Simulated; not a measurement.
**Be started in the widest void in chalcopyrite ZnSiP2, 65 atoms, charge 0**

All numbers come from an electronic-structure code (PAW, plane waves, no spin–orbit coupling) at the single k point (¼, ¼, ¼) without its symmetry partners. The atoms were relaxed with PBEsol in a fixed cell; other functionals are single points on those atoms unless said otherwise. The valence top and gap of the host come from the perfect supercell at Γ, which can miss a band edge that doesn't fold there, PBEsol gap 1.13 eV, r²SCAN gap 1.50 eV.

Relaxed structure:

```cif
data_structure
_symmetry_space_group_name_H-M 'P 1'
_symmetry_Int_Tables_number 1
_cell_length_a 10.7046
_cell_length_b 10.7046
_cell_length_c 10.4452
_cell_angle_alpha 90.000
_cell_angle_beta 90.000
_cell_angle_gamma 90.001
_cell_volume 1196.90
loop_
_atom_site_label
_atom_site_type_symbol
_atom_site_fract_x
_atom_site_fract_y
_atom_site_fract_z
_atom_site_occupancy
Zn1 Zn 0.00067 0.99950 0.00238 1
Zn2 Zn 0.99970 0.49896 0.99868 1
Zn3 Zn 0.49847 0.99939 0.99994 1
Zn4 Zn 0.49741 0.50081 0.99863 1
Zn5 Zn 0.00116 0.25031 0.25115 1
Zn6 Zn 0.00056 0.75367 0.24513 1
Zn7 Zn 0.49802 0.24719 0.24808 1
Zn8 Zn 0.49938 0.75048 0.25111 1
Zn9 Zn 0.25241 0.99743 0.75314 1
Zn10 Zn 0.24884 0.49906 0.75271 1
Zn11 Zn 0.74991 0.99850 0.75032 1
Zn12 Zn 0.75235 0.49909 0.75689 1
Zn13 Zn 0.25007 0.24888 0.50248 1
Zn14 Zn 0.24880 0.75146 0.50077 1
Zn15 Zn 0.75049 0.24580 0.50119 1
Zn16 Zn 0.75032 0.75379 0.49910 1
Si1 Si 0.00138 0.00033 0.50038 1
Si2 Si 0.00333 0.50047 0.50071 1
Si3 Si 0.49924 0.00096 0.50097 1
Si4 Si 0.49364 0.50186 0.50162 1
Si5 Si 0.25039 0.00087 0.24948 1
Si6 Si 0.25019 0.50051 0.24957 1
Si7 Si 0.74999 0.00205 0.25000 1
Si8 Si 0.75146 0.50155 0.23883 1
Si9 Si 0.24995 0.24993 0.99918 1
Si10 Si 0.25009 0.74851 0.00209 1
Si11 Si 0.75055 0.24715 0.99888 1
Si12 Si 0.74909 0.75122 0.99792 1
Si13 Si 0.00123 0.24149 0.74950 1
Si14 Si 0.00040 0.75046 0.75005 1
Si15 Si 0.50010 0.25053 0.75054 1
Si16 Si 0.49521 0.75093 0.74934 1
P1 P 0.13225 0.12562 0.12538 1
P2 P 0.12970 0.62401 0.12585 1
P3 P 0.63187 0.12459 0.12482 1
P4 P 0.63007 0.62714 0.12203 1
P5 P 0.12138 0.12030 0.62709 1
P6 P 0.11861 0.62563 0.62627 1
P7 P 0.61780 0.12425 0.62652 1
P8 P 0.62098 0.62073 0.62401 1
P9 P 0.36745 0.37599 0.12431 1
P10 P 0.36716 0.87457 0.12561 1
P11 P 0.86917 0.37227 0.12188 1
P12 P 0.86548 0.87572 0.12442 1
P13 P 0.37422 0.11801 0.37621 1
P14 P 0.37246 0.62000 0.37492 1
P15 P 0.87589 0.11806 0.37527 1
P16 P 0.87497 0.61499 0.37155 1
P17 P 0.12731 0.38164 0.37606 1
P18 P 0.12488 0.88261 0.37465 1
P19 P 0.62631 0.38781 0.37528 1
P20 P 0.62448 0.88377 0.37509 1
P21 P 0.12275 0.36481 0.87395 1
P22 P 0.12506 0.86662 0.87692 1
P23 P 0.62451 0.36707 0.87699 1
P24 P 0.62267 0.86764 0.87338 1
P25 P 0.38001 0.37507 0.62761 1
P26 P 0.38075 0.87609 0.62484 1
P27 P 0.88204 0.37795 0.62520 1
P28 P 0.88290 0.87494 0.62499 1
P29 P 0.37538 0.13253 0.87523 1
P30 P 0.37285 0.63350 0.87524 1
P31 P 0.87511 0.12843 0.87631 1
P32 P 0.87572 0.63384 0.87624 1
Be1 Be 0.75400 0.50374 0.50577 1
```

Chemical potentials μ are those of reference phases of the elements at zero temperature by the same functional (the usual solids, diamond for C, grey Sn, and the molecules H2, N2, O2, F2, Cl2, Br2 and S8).

```csv
functional,E(defect) − E(host) − Σ nμ + q·E_VBM (eV),monopole (eV),alignment (eV),formation energy at E_F = VBM (eV),moment (μB),"wall time, shared host"
PBEsol,2.71,0.00,0.00,2.71,0 (no spin),4.7 s on NVIDIA GB200 (relaxation)
r²SCAN,3.32,0.00,0.00,3.32,0 (no spin),4.8 s on NVIDIA GB200
```

r²SCAN one-electron levels near the gap (the ten most localised at most), from the host's valence top:

```
level (eV)  spin  filling  atoms sharing it  element of the atom with most weight
     -0.28  both     2.00              52.0                                spread
      1.50  both     2.00              28.9                                spread
```

The charge may sit partly in a band of the host, at the cell's one k point and not at the band edge; then the formation energy is too high and the charge correction doesn't apply as it stands.

The runs had no spin polarisation though PBEsol leaves holes or close levels at the Fermi level; a state of higher spin may be lower.

All elements are taken at their own reference at once; growth conditions shift these energies, within the limits that competing phases set.

One k point and a cell of this size can leave errors of several tenths of an eV in such numbers.
